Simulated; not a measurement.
Two states of BrCl$_{2}$

```xyz
6
Lattice="-0.0046 -0.0114 6.1809 3.9011 -3.8870 3.0947 3.8590 3.8404 -3.1004" Properties=species:S:1:pos:R:3 pbc="T T T"
Cl    5.0490    1.2299    3.0329
Br    2.6652    1.2800    0.0259
Cl    2.6122   -1.2501    3.0605
Cl    5.0059   -1.2348    6.2168
Cl    3.8631    3.7529   -1.5707
Br    7.7075   -0.0197    4.5892
```

The numbers come from plane-wave PAW DFT: PBE, 420 eV, 4×3×4 (shifted by 0.5, 0.5, 0 steps) k points, fermi-dirac occupations (width 0.1 eV). Nothing was relaxed. The cell carries a charge of +1 e on a uniform background.

State A: Cl1 up, Br2 up, Cl3 up, Cl4 up, Cl5 up, Br6 up (collinear spin). State B: no moments (collinear spin).

**Question.** Which state is lower, and how do they differ?

**Answer.** State A is lower by 62.2 meV an atom at zero smearing; in free energy at this smearing B lies +44.5 meV an atom from A.

```json
{"state": "A", "free energy (meV/atom)": "0.0", "largest moment in a small sphere (μB)": "0.93", "net moment (μB/cell)": "5.35", "gap on mesh (eV)": "metal", "pressure (GPa)": "n/a", "largest force (eV/Å)": "0.18"}
{"state": "B", "free energy (meV/atom)": "44.5", "largest moment in a small sphere (μB)": "0.00", "net moment (μB/cell)": "0.00", "gap on mesh (eV)": "metal", "pressure (GPa)": "n/a", "largest force (eV/Å)": "0.25"}
```

Origin: a cell with a point defect, so it need not be a known compound. Caveats: the k mesh is coarse if the cell is a metal; charged cell with a uniform background; the input typed no starting moments; an odd electron count with no moments left, so an order that this cell can't hold may lie lower.

Time and hardware: of two timed runs behind this (inputs of 6 atoms), the shorter took 56 s of wall time and the longer 87 s, on one thread (processor not recorded). The program was a development build.
